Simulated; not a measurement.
## Which arrangement of a defect in rocksalt NaCl is lowest?

Calculated with an electronic-structure code (density functional theory, PAW, plane waves); no spin–orbit coupling unless a column names it. Supercell Cl32Na30Al, charge +1, a = 11.200 Å, b = 11.200 Å, c = 11.200 Å, α = 90.00°, β = 90.00°, γ = 90.00°, the single k point (¼, ¼, ¼) without its symmetry partners. All starts hold the same atoms, so total energies compare directly. Each was relaxed with PBEsol in a fixed cell; other functionals are single points on PBEsol atoms.

Starts (places in fractions of the cell):
- start 1: Al started on a Na site and a Na vacancy, 6.86 Å apart on the ideal sites at (0.500, 0.500, 0.500; 0.250, 0.250, 0.000)
- start 2: Al started on a Na site and a Na vacancy, 9.70 Å apart on the ideal sites at (0.500, 0.500, 0.500; 0.000, 0.000, 0.000)
- start 3: Al started on a Na site and a Na vacancy, 3.96 Å apart on the ideal sites at (0.500, 0.500, 0.500; 0.250, 0.250, 0.500)
- start 4: Al started on a Na site and a Na vacancy, 5.60 Å apart on the ideal sites at (0.500, 0.500, 0.500; 0.000, 0.500, 0.500)

Question: Which start is likely to end lowest, and by about how much?

Answer: PBEsol: start 4, by 0.23 eV over the next; r²SCAN: start 4, by 0.24 eV over the next.

| start | PBEsol energy above the lowest (eV) | r²SCAN energy above the lowest (eV) | moment (μB; PBEsol, r²SCAN) | nearest atoms at the end (Å) |
| --- | --- | --- | --- | --- |
| start 1 | 0.50 | 0.54 | 0 (no spin) | Cl 2.34, Cl 2.34, Cl 2.35, Cl 2.35 |
| start 2 | 0.55 | 0.60 | 0 (no spin) | Cl 2.35, Cl 2.35, Cl 2.35, Cl 2.35 |
| start 3 | 0.23 | 0.24 | 0 (no spin) | Cl 2.32, Cl 2.32, Cl 2.36, Cl 2.36 |
| start 4 | 0.00 | 0.00 | 0 (no spin) | Cl 2.30, Cl 2.30, Cl 2.37, Cl 2.37 |

The functionals agree on the lowest. By r²SCAN the Boltzmann weight of the second against the lowest is about 0.06 at 1000 K, before site counts and vibrations. In start 4 the two lie half a cell apart, so each meets a partner on both sides. By r²SCAN, against the pair started farthest apart (start 2), the nearest (start 3) lies 0.37 eV lower, and the lowest (start 4) binds by 0.60 eV; the far pair isn't yet free of its partner and images.

Nearest atoms count from the first placed atom, else from the first vacant site. Each end is a point of small forces, not tested as a minimum, and a lower structure may exist that no start reached.

Wall-clock times with 63 atoms in the input: r2SCAN single point (4 runs), 6.5 to 6.7 s each; PBEsol relaxation (4 runs), 7.8 to 11 s each. They ran on one NVIDIA GB300 GPU, with 8 threads of Arm Neoverse V2. Launch command: `dft run in.yaml --threads 8 --pin off --max-ram 118750MiB --runs-dir r --events-out ev --progress --plain --backend cuda --devices 0,`. Each time covers all that its run computed. The hosts were shared, so the times are rough. The program was a development build.
